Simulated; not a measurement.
**4 guesses for SiBBr and where they end**

These are results of DFT PBE, scalar-relativistic, plane waves, PAW, not measurements. Settings: cutoff 420 eV, Γ-centred meshes spaced at most about 0.3 Å⁻¹, and about 0.25 Å⁻¹ or finer for metals (2π included), Gaussian smearing. No spin polarisation in the final relaxations.

Each guess was relaxed in cell and atoms at zero pressure, within the symmetry of its start. These are static total energies at zero pressure. Coordination counts Br atoms around B and Si (those within 1.25 times the shortest such distance or 1.15 times the sum of covalent radii, 1.27 where that leaves under three; the shortest distance is added where it exceeds 1.18 times the sum of covalent radii).

```
guess    made from  start group  V start (Å³/atom)  end group  V end (Å³/atom)          coordination at the end  gap on mesh (eV)  E over the lowest end (meV/atom)
    1   DyCoC type       P4/mmm               17.6          ?                ?                                ?                 ?                                 ?
    2  LaCuGe type        P-6m2               20.0      P-6m2             17.6  Si 6 from 3.2 Å, B 6 from 3.2 Å                 0                               190
    3  random cell       P4/mmm               19.9     P4/mmm             16.5  Si 8 from 3.3 Å, B 2 from 2.5 Å                 0                               557
    4  DyCuGe type       P6_3mc               18.4     P6_3mc             17.9             Si 6 from 3.2 Å, B 1                 0                                 0
```

Guess 1 as it starts:

```xyz
3
Lattice="3.7255 0.0000 0.0000 0.0000 3.7255 0.0000 0.0000 0.0000 3.7946" Properties=species:S:1:pos:R:3 pbc="T T T"
Si    1.8628    1.8628    1.8973
B     1.8628    1.8628    0.0000
Br    0.0000    0.0000    0.0000
```

Task: Predict the end of this guess and its energy over the lowest end.

Result: It ends in space group P4/mmm (No. 123), with a = 4.060 Å, c = 3.717 Å, 20.4 Å³/atom and no gap. It lies 0.86 eV/atom over the lowest end, above guess 3 and so the highest of the set. The shortest distance is 1.86 Å (Si–B) in this end and 2.05 Å (Si–B) in the lowest (guess 4).

```
Si B Br
1.0
     4.06000    0.00000    0.00000
     0.00000    4.06000    0.00000
     0.00000    0.00000    3.71706
Si B Br
1 1 1
Cartesian
  2.0300 2.0300 1.8585
  2.0300 2.0300 0.0000
  0.0000 0.0000 0.0000
```

Formation energies are uncorrected and refer to the elements' standard structures at the same level. The references include crystalline Br.

Task: Is the lowest end bound against the elements?

Result: No: its formation energy is +0.26 eV/atom. A positive value: parting into the elements would lower its energy.

Weakly bound directions are ill-defined at this level, which has no dispersion term (P6_3mc, P4/mmm at 20.4 Å³/atom), and this can change margins and order among such cells. The zero gap of P6_3mc may come from the functional, which often closes small gaps, or the cell may be a true semimetal. A magnetic state wasn't ruled out in cells without spin, among them P4/mmm at 20.4 Å³/atom. The reference form of Br is held partly by dispersion forces, which this level lacks. Cells relaxed within their symmetry can be saddle points. A lower structure may well exist outside this small set. Some types were kept out of the candidates beforehand, so the set may lack a known form.

Timing: 4 of the runs behind this (PBE cell relaxation; inputs of 3 to 6 atoms) took 75 s to 2.5 min of wall time each, on one thread of Intel Xeon at 2.5 GHz (Skylake/Cascade Lake). Launch command: `dft run input.yaml --threads 1 --pin off --max-ram 2560MiB --backend cpu --events-out ev --progress --plain --runs-dir out`. The hosts were shared, and the program was a development build.
